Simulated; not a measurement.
# RbAlH₄ (P4/mmm) at 2 levels of theory

One geometry, relaxed with PBE; plane waves with PAW potentials, scalar-relativistic. No spin polarisation. Gaps are the least over mesh and band path; pressure is positive in compression.

```cif
data_structure
_symmetry_space_group_name_H-M 'P4/mmm'
_symmetry_Int_Tables_number 123
_cell_length_a 3.6604
_cell_length_b 3.6604
_cell_length_c 5.7663
_cell_angle_alpha 90.000
_cell_angle_beta 90.000
_cell_angle_gamma 90.000
_cell_volume 77.26
loop_
_atom_site_label
_atom_site_type_symbol
_atom_site_symmetry_multiplicity
_atom_site_Wyckoff_symbol
_atom_site_fract_x
_atom_site_fract_y
_atom_site_fract_z
_atom_site_occupancy
Rb1 Rb 1 d 0.50000 0.50000 0.50000 1
Al1 Al 1 a 0.00000 0.00000 0.00000 1
H1 H 2 g 0.00000 0.00000 0.71044 1
H2 H 2 f 0.50000 0.00000 0.00000 1
```

```
level  cutoff (eV)  k mesh  gap (eV)  pressure (GPa)
  PBE          420   8×8×6      2.30             0.0
```

Problem. What comes out on the same cell with LDA?

Solution.
```
level  cutoff (eV)  k mesh  gap (eV)  pressure (GPa)
  LDA          420   8×8×6      1.95            -2.7
```

The structure comes from a generated guess; another structure or a mixture of phases may lie lower.

Wall time of the runs with 6 atoms in the input, where recorded: PBE cell relaxation, 23 s; PBE single point, 51 s; LDA single point, 53 s. They ran on one thread of Arm Neoverse V1. Each time covers all that its run computed. The hosts were shared, and the program was a development build.
